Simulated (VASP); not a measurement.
# CdF3 (P4mm) in VASP: reference runs

Reference runs on CdF3: the cell as given.

Everything below comes from runs of VASP 6.6.1. Logs are shortened: lines on timing, memory, paths and dates and some standing lists are left out, and cuts for length are marked.

## Step 1: The structure

Symmetry: P4mm, No. 99, tetragonal system. Conventional cell: a = 3.692 Å, b = 3.692 Å, c = 4.523 Å, α = 90.00°, β = 90.00°, γ = 90.00°. Cd (site symmetry 4mm) has 1 F at 1.67 Å as nearest neighbours. Around F (site symmetry 2mm) lie 2 F at 1.94 Å. Around F (site symmetry 4mm) lie 1 Cd at 1.67 Å.

The cell was built by a generator and needn't be a form met in nature.

## Step 2: Single point, PBE

The input, INCAR:

```
ALGO     = Normal         # electronic algorithm
EDIFF    = 1E-7           # SCF threshold, eV
ENCUT    = 520            # plane-wave cutoff, eV
GGA      = PE             # functional
ISIF     = 2              # what is computed and relaxed
ISMEAR   = -1             # smearing method
LASPH    = T              # aspherical terms in the spheres
LCHARG   = F              # write CHGCAR
LREAL    = F              # projectors in reciprocal space
LWAVE    = F              # write WAVECAR
NBANDS   = 24             # bands
NELM     = 100            # most SCF steps
PREC     = Accurate       # precision mode
SIGMA    = 0.05           # smearing width, eV
```

The input, KPOINTS:

```
k-points
0
Gamma
  7 7 6
```

The input, POSCAR:

```
CdF3
1.0
    3.6922028700      0.0000000000      0.0000000000
    0.0000000000      3.6922028700      0.0000000000
    0.0000000000      0.0000000000      4.5231483200
Cd F
1 3
Direct
    0.0000000000      0.0000000000      0.4705050700
    0.0000000000      0.5000000000      0.9684560600
    0.5000000000      0.0000000000      0.9684560600
    0.0000000000      0.0000000000      0.1010223700
```

Potentials or basis: VASP PAW PBE potentials, release 64 (Cd, F).

Started as:

```console
$ cat potpaw_PBE.64/Cd/POTCAR potpaw_PBE.64/F/POTCAR > POTCAR
$ mpirun -np 1 vasp_std > vasp.out
```

OUTCAR:

```text
EDIFF = 1E-7
   ENCUT = 520
   GGA = PE
   ISIF = 2
   ISMEAR = -1
   LASPH = T
   LREAL = F
   NELM = 100
   PREC = Accurate

 ion  position               nearest neighbor table
   1  0.000  0.000  0.471-   4 1.67
   2  0.000  0.500  0.968-
   3  0.500  0.000  0.968-
   4  0.000  0.000  0.101-   1 1.67

  LATTYP: Found a simple tetragonal cell.
 ALAT       =     3.6922028700
 C/A-ratio  =     1.2250541152

  Lattice vectors:

 A1 = (   3.6922028700,   0.0000000000,   0.0000000000)
 A2 = (   0.0000000000,   3.6922028700,   0.0000000000)
 A3 = (   0.0000000000,   0.0000000000,   4.5231483200)

Analysis of symmetry for initial positions (statically):
=====================================================================
 Subroutine PRICEL returns:
 Original cell was already a primitive cell.

 Routine SETGRP: Setting up the symmetry group for a
 simple tetragonal supercell.

 Subroutine GETGRP returns: Found  8 space group operations
 (whereof  8 operations were pure point group operations)
 out of a pool of 16 trial point group operations.

The static configuration has the point symmetry C_4v.

Analysis of symmetry for dynamics (positions and initial velocities):
=====================================================================
 Subroutine PRICEL returns:
 Original cell was already a primitive cell.

 Routine SETGRP: Setting up the symmetry group for a
 simple tetragonal supercell.

 Subroutine GETGRP returns: Found  8 space group operations
 (whereof  8 operations were pure point group operations)
 out of a pool of 16 trial point group operations.

The dynamic configuration has the point symmetry C_4v.

 Subroutine INISYM returns: Found  8 space group operations
 (whereof  8 operations are pure point group operations),
 and found     1 'primitive' translations

----------------------------------------------------------------------------------------

                                     Primitive cell

  volume of cell :      61.6612

  direct lattice vectors                    reciprocal lattice vectors
     3.692202870  0.000000000  0.000000000     0.270841022  0.000000000  0.000000000
     0.000000000  3.692202870  0.000000000     0.000000000  0.270841022  0.000000000
     0.000000000  0.000000000  4.523148320     0.000000000  0.000000000  0.221084946

  length of vectors
     3.692202870  3.692202870  4.523148320     0.270841022  0.270841022  0.221084946

  position of ions in fractional coordinates (direct lattice)
     0.000000000  0.000000000  0.470505070
     0.000000000  0.500000000  0.968456060
     0.500000000  0.000000000  0.968456060
     0.000000000  0.000000000  0.101022370

  ion indices of the primitive-cell ions
   primitive index   ion index
                 1           1
                 2           2
                 3           3
                 4           4

----------------------------------------------------------------------------------------

 KPOINTS: k-points

Automatic generation of k-mesh.
 Grid dimensions read from file:
 generate k-points for:    7    7    6

 Generating k-lattice:

  Cartesian coordinates                     Fractional coordinates (reciprocal lattice)
     0.038691575  0.000000000  0.000000000     0.142857143  0.000000000  0.000000000
     0.000000000  0.038691575  0.000000000     0.000000000  0.142857143  0.000000000
     0.000000000  0.000000000  0.036847491     0.000000000  0.000000000  0.166666667

  Length of vectors
     0.038691575  0.038691575  0.036847491

  Shift w.r.t. Gamma in fractional coordinates (k-lattice)
     0.000000000  0.000000000  0.000000000

 Subroutine IBZKPT returns following result:
 ===========================================

 Found     40 irreducible k-points:

 Following reciprocal coordinates:
            Coordinates               Weight
  0.000000  0.000000  0.000000      1.000000
  0.142857  0.000000  0.000000      4.000000
  0.285714  0.000000  0.000000      4.000000
  0.428571  0.000000  0.000000      4.000000
  0.142857  0.142857  0.000000      4.000000
  0.285714  0.142857  0.000000      8.000000
[... 16 lines left out ...]
  0.285714  0.000000  0.333333      8.000000
  0.428571  0.000000  0.333333      8.000000
 [... further k-points ...]
   k-points           NKPTS =     40   k-points in BZ     NKDIM =     40   number of bands    NBANDS=     24
   number of dos      NEDOS =    301   number of ions     NIONS =      4
   total plane-waves  NPLWV =  28224
   dimension x,y,z NGX =    28 NGY =   28 NGZ =   36
   dimension x,y,z NGXF=    56 NGYF=   56 NGZF=   72
   ions per type =               1   3
   NGX,Y,Z   is equivalent  to a cutoff of  12.61, 12.61, 13.23 a.u.
   NGXF,Y,Z  is equivalent  to a cutoff of  25.21, 25.21, 26.46 a.u.
 SYSTEM =  unknown system
   PREC   = accura    normal or accurate (medium, high low for compatibility)
   ISTART =      0    job   : 0-new  1-cont  2-samecut
   ICHARG =      2    charge: 1-file 2-atom 10-const
   ISPIN  =      1    spin polarized calculation?
   LNONCOLLINEAR =      F non collinear calculations
   LSORBIT =      F    spin-orbit coupling
   LASPH  =      T    aspherical Exc in radial PAW
   ENCUT  =  520.0 eV  38.22 Ry    6.18 a.u.   6.87  6.87  8.41*2*pi/ulx,y,z
   NELM   =    100;   NELMIN=  2; NELMDL= -5     # of ELM steps
   EDIFF  = 0.1E-06   stopping-criterion for ELM
   LREAL  =      F    real-space projection
   EDIFFG = 0.1E-05   stopping-criterion for IOM
   NSW    =      0    number of steps for IOM
   IBRION =     -1    ionic relax: 0-MD 1-quasi-New 2-CG
   NFREE  =      0    steps in history (QN), initial steepest desc. (CG)
   ISIF   =      2    stress and relaxation
   ISYM   =      2    0-nonsym 1-usesym 2-fastsym
   POTIM  = 0.5000    time-step for ionic-motion
   TEBEG  =    0.0;   TEEND  =   0.0 temperature during run
   PSTRESS=    0.0 pullay stress
   NELECT =      33.0000    total number of electrons
   NUPDOWN=      -1.0000    fix difference up-down
   EMIN   =  10.00;   EMAX   =-10.00  energy-range for DOS
   EFERMI =   0.00;   METHOD = LEGACY
   ISMEAR =    -1;   SIGMA  =   0.05  broadening in eV -4-tet -1-fermi 0-gaus
   EFERMI_NEDOS =   21; number of points for ismear=-14 and -15
   IALGO  =     38    algorithm
   IMIX   =      4    mixing-type and parameters
     AMIX     =   0.40;   BMIX     =  1.00
     AMIX_MAG =   1.60;   BMIX_MAG =  1.00
  volume/ion in A,a.u.               =      15.42       104.03
  Fermi-wavevector in a.u.,A,eV,Ry     =   1.329155  2.511738 24.036759  1.766652
  Thomas-Fermi vector in A             =   2.458338
   LORBIT       =      0    0 simple, 1 ext, 2 COOP (PROOUT), +10 PAW based schemes
   GGA     = PE    functional components
   LHFCALC =     F    Hartree Fock is set to
   AEXX    =    0.0000 exact exchange contribution
   IVDW    =     0    specifies the selected vdW correction
   LEPSILON=     F    determine dielectric tensor
   LRPA    =     F    only Hartree local field effects (RPA)
 non-spin polarized calculation
  energy-cutoff  :      520.00
  volume of cell :       61.66
 maximum number of plane-waves:      1676
 NGX is ok and might be reduce to    28
   NGX = 13   NGY = 13   NGZ = 17

 number of electron      32.9999983 magnetization

 Free energy of the ion-electron system (eV)
  ---------------------------------------------------
  ext. energy  EPLUGINS =         0.00000000
  ---------------------------------------------------
  free energy    TOTEN  =        -5.10809779 eV

  energy without entropy =       -5.07512605  energy(sigma->0) =       -5.09161192

 E-fermi :  -0.5807     XC(G=0):  -9.0808

 val. band max:       -0.5841367188   @ k =   0.4286   0.1429   0.1667
 cond. band min:      -0.5790166612   @ k =   0.4286   0.1429   0.0000
 fundamental gap:      0.0051200576
 Fermi energy:        -0.5807393816

 k-point     1 :       0.0000    0.0000    0.0000
  band No.  band energies     occupation
      1     -25.5350      2.00000
      2     -21.0258      2.00000
      3     -20.9864      2.00000
      4      -9.8318      2.00000
      5      -9.5067      2.00000
      6      -9.5067      2.00000
[... 16 lines left out ...]
     23      11.3697      0.00000
     24      14.0449      0.00000

 k-point     2 :       0.1429    0.0000    0.0000
  band No.  band energies     occupation
      1     -25.4964      2.00000
      2     -21.0907      2.00000
      3     -21.0011      2.00000
      4      -9.8606      2.00000
      5      -9.5100      2.00000
      6      -9.5029      2.00000
[... 16 lines left out ...]
     23      12.9397      0.00000
     24      14.5224      0.00000

 k-point     3 :       0.2857    0.0000    0.0000
  band No.  band energies     occupation
      1     -25.4053      2.00000
      2     -21.2753      2.00000
      3     -20.9979      2.00000
      4      -9.9048      2.00000
      5      -9.5347      2.00000
      6      -9.4944      2.00000
[... 16 lines left out ...]
     23      13.4655      0.00000
     24      14.6686      0.00000

 k-point     4 :       0.4286    0.0000    0.0000
  band No.  band energies     occupation
      1     -25.3272      2.00000
      2     -21.4287      2.00000
      3     -20.9936      2.00000
      4      -9.9259      2.00000
      5      -9.5657      2.00000
      6      -9.4876      2.00000
[... 16 lines left out ...]
     23      12.5215      0.00000
     24      14.4215      0.00000

 k-point     5 :       0.1429    0.1429    0.0000
  band No.  band energies     occupation
      1     -25.4578      2.00000
      2     -21.0959      2.00000
      3     -21.0747      2.00000
      4      -9.8907      2.00000
      5      -9.5065      2.00000
      6      -9.5063      2.00000
[... 16 lines left out ...]
     23      13.8384      0.00000
     24      14.4850      0.00000

 k-point     6 :       0.2857    0.1429    0.0000
  band No.  band energies     occupation
      1     -25.3665      2.00000
      2     -21.2719      2.00000
      3     -21.0790      2.00000
      4      -9.9378      2.00000
      5      -9.5312      2.00000
      6      -9.4982      2.00000
[... 16 lines left out ...]
     23      13.4876      0.00000
     24      14.8295      0.00000
[... 379 lines left out ...]
 k-point    21 :       0.0000    0.0000    0.3333
  band No.  band energies     occupation
      1     -25.4926      2.00000
      2     -21.0519      2.00000
      3     -20.9842      2.00000
      4     -10.1778      2.00000
      5      -9.6511      2.00000
      6      -9.6511      2.00000
[... 16 lines left out ...]
     23      11.9869      0.00000
     24      14.9575      0.00000

 k-point    22 :       0.1429    0.0000    0.3333
  band No.  band energies     occupation
      1     -25.4546      2.00000
      2     -21.1067      2.00000
      3     -21.0072      2.00000
      4     -10.2270      2.00000
      5      -9.6449      2.00000
      6      -9.6000      2.00000
[... 16 lines left out ...]
     23      13.3029      0.00000
     24      14.9253      0.00000

 k-point    23 :       0.2857    0.0000    0.3333
  band No.  band energies     occupation
      1     -25.3649      2.00000
      2     -21.2819      2.00000
      3     -21.0098      2.00000
      4     -10.3004      2.00000
      5      -9.6311      2.00000
      6      -9.5271      2.00000
[... 16 lines left out ...]
     23      13.1479      0.00000
     24      15.6773      0.00000

 k-point    24 :       0.4286    0.0000    0.3333
  band No.  band energies     occupation
      1     -25.2879      2.00000
      2     -21.4313      2.00000
      3     -21.0064      2.00000
      4     -10.3382      2.00000
      5      -9.6200      2.00000
      6      -9.4936      2.00000
[... 16 lines left out ...]
     23      13.0781      0.00000
     24      14.2923      0.00000

 [... further k-points ...]

------------------------ aborting loop because EDIFF is reached ----------------------------------------

  FORCE on cell =-STRESS in cart. coord.  units (eV):
  Direction    XX          YY          ZZ          XY          YZ          ZX
  --------------------------------------------------------------------------------------
  -------------------------------------------------------------------------------------
  Total        8.7302996      8.7302996     17.2650357      0.0000000      0.0000000      0.0000000
  in kB      226.8442587    226.8442587    448.6070789      0.0000000      0.0000000      0.0000000
  external PRESSURE =     300.7651987 kB  Pullay stress =       0.0000000 kB

 VOLUME and BASIS-vectors are now :
 -----------------------------------------------------------------------------
  energy-cutoff  :      520.00
  volume of cell :       61.66
      direct lattice vectors                 reciprocal lattice vectors
     3.692202870  0.000000000  0.000000000     0.270841022  0.000000000  0.000000000
     0.000000000  3.692202870  0.000000000     0.000000000  0.270841022  0.000000000
     0.000000000  0.000000000  4.523148320     0.000000000  0.000000000  0.221084946

 POSITION                                       TOTAL-FORCE (eV/Angst)
 -----------------------------------------------------------------------------------
      0.00000      0.00000      2.12816        -0.000000      0.000000     15.318481
      0.00000      1.84610      4.38047         0.000000     -0.000000     -1.843887
      1.84610      0.00000      4.38047         0.000000      0.000000     -1.843887
      0.00000      0.00000      0.45694         0.000000      0.000000    -11.630707
 -----------------------------------------------------------------------------------
    total drift:                               -0.000000      0.000000     -0.000665

  FREE ENERGIE OF THE ION-ELECTRON SYSTEM (eV)
  ---------------------------------------------------
  free  energy   TOTEN  =        -5.1080977914 eV

  energy  without entropy=       -5.0751260511  energy(sigma->0) =       -5.09161192
```

Wall time 37 s (1 thread of Intel Xeon Platinum 8488C (Sapphire Rapids), shared host); peak memory 0.19 GiB.

Results:

```yaml
Free_energy: -5.1081 eV
Pressure: 30.1 GPa
Largest_force: 15.318 eV/Å
Band_gap_on_the_k_mesh: none (metal or under the smearing width)
```

Forces in eV/Å, atoms in the order of the input:
```
Cd    0.000   0.000  15.318
F     0.000   0.000  -1.844
F     0.000   0.000  -1.844
F     0.000   0.000 -11.631
```

Caveat: the pressure on the cell as given is tens of GPa; an odd number of electrons without spin polarisation forces a metal; a magnetic or distorted state may lie lower.
